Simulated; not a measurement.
## Pressure against volume in AlCu₆

It was reached by relaxing an invented guess, and it needn't be the stable form of this composition.

Method: DFT PBE, scalar-relativistic, plane waves, PAW. Settings of the last relaxation (14-atom cell): 420 eV, 6×6×8 k points, Gaussian smearing of 0.10 eV, no spin polarisation.

```xyz
14
Lattice="6.8449 0.0000 0.0000 -3.4225 5.9279 0.0000 0.0000 0.0000 4.2328" Properties=species:S:1:pos:R:3 pbc="T T T"
Al    3.4225    1.9760    3.1746
Al    0.0000    3.9519    1.0582
Cu    0.9730    2.8138    3.1746
Cu    5.8761    1.1281    3.1746
Cu    0.4992    5.3637    3.1746
Cu    1.4614    0.2750    3.1746
Cu   -1.4722    3.6783    3.1746
Cu    2.9299    4.5248    3.1746
Cu    4.8946    2.2495    1.0582
Cu    1.9611    5.6529    1.0582
Cu    2.9233    0.5642    1.0582
Cu    0.4926    1.4031    1.0582
Cu   -2.4536    4.7998    1.0582
Cu    2.4494    3.1141    1.0582
```

The cell was set to several volumes, with shape and atoms relaxed at each where symmetry leaves them free. Pressure is positive in compression, and energies count from the lowest row. No row has a gap on its mesh.

```csv
row,V (Å³/atom),P (GPa),ΔE (meV/atom)
1,10.796,23.79,96.7
2,11.164,16.19,51.0
3,11.532,?,?
4,11.900,4.50,5.0
5,12.268,0.02,0.0
6,12.636,-3.73,4.4
7,13.004,-6.87,16.7
8,13.495,-10.26,43.1
```

Question: Find B = −V·ΔP/ΔV from rows 4 and 6 and from rows 1 and 2, and from the two its slope B′ and its value B0 at zero pressure.

Answer: Rows 4 and 6 give −(11.900 + 12.636)/2 × (-3.73 − (4.50))/(12.636 − 11.900) = 137.2 GPa at a mean pressure of 0.39 GPa. Rows 1 and 2 give −(10.796 + 11.164)/2 × (16.19 − (23.79))/(11.164 − 10.796) = 226.8 GPa at a mean pressure of 19.99 GPa. So B′ = (226.8 − 137.2)/(19.99 − (0.39)) = 4.57 and B0 = 137.2 − 4.57 × (0.39) = 135.4 GPa. A third-order Birch–Murnaghan fit to all the energies gives B0 = 136.1 GPa and B′ = 4.9.

Question: Estimate the pressure and energy of row 3.

Answer: From row 5, V0 = 12.268 × (1 + (0.02)/135.4) = 12.270 Å³/atom. Murnaghan's form P = (B0/B′)·[(V0/V)^B′ − 1] gives (135.4/4.57) × [(12.270/11.532)^4.57 − 1] = 9.71 GPa; the computed pressure is 9.83 GPa, so the estimate is off by -0.12 GPa. The work of compression from row 4, with the mean of the two pressures, gives ΔE = 5.0 + (9.71 + 4.50)/2 × (11.900 − 11.532)/160.2 × 1000 = 21.3 meV/atom (1 eV/Å³ = 160.2 GPa); the computed value is 21.3 meV/atom.

All volumes keep the k mesh of the relaxed cell. Symmetry constrained the relaxation, so the result can be a saddle point.

Wall time of the runs with 14 atoms in the input, where recorded: PBE cell relaxation (2 runs), 35 s to 2.2 min each; PBE fixed-volume relaxation (7 runs), 60 s to 2.3 min each. They ran on one thread of Intel Xeon 6975P-C (Granite Rapids). Launch command: `dft run input.yaml --threads 1 --pin off --max-ram 2560MiB --backend cpu --events-out ev --progress --plain --runs-dir out`. This isn't a like-for-like benchmark. The hosts were shared with other jobs. The program was a development build.
